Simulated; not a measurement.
Input (lattice in Å, positions in fractions of it; a bare `kind: paw` takes the build's default datasets)
```yaml
crystal:
  lattice:
    - [1.602386, -0.853057, 5.369988]
    - [-0.013356, 2.03766, 5.431259]
    - [-1.718683, -0.90478, 5.395851]
  atoms:
    - { symbol: Cu, position: [0.770895, 0.593098, 0.110432], spin: 0.5 }
    - { symbol: Ca, position: [1.286812, 1.042237, 0.623555] }
    - { symbol: O, position: [1.018904, 0.906787, 0.35303] }
    - { symbol: F, position: [0.488372, 0.32131, -0.120966] }
kpoints:
  mp_grid: { grid: [3, 3, 3] }
hamiltonian:
  xc: pbe
  pseudopotentials: { kind: paw }
  hubbard:
    sites: [{ species: Cu, l: d, u_eff: 7.0 }]
    projectors: all-electron-ortho-atomic
scf:
  occupations: { method: fermi_dirac, width: 0.15 }
output:
  forces: true
  stress: true
  eigenvalues: true
magnetization:
  spin_polarized: true
```

The calculation used PBE+U, plane waves, PAW datasets (generated soft set 1) (development build).

Question: Does this run converge?

Answer: Yes, in 14 iterations.

All starting moments vanished in the run, so it ended non-magnetic; a magnetic state may lie lower. The cell is a model and need not be the structure known for this compound.
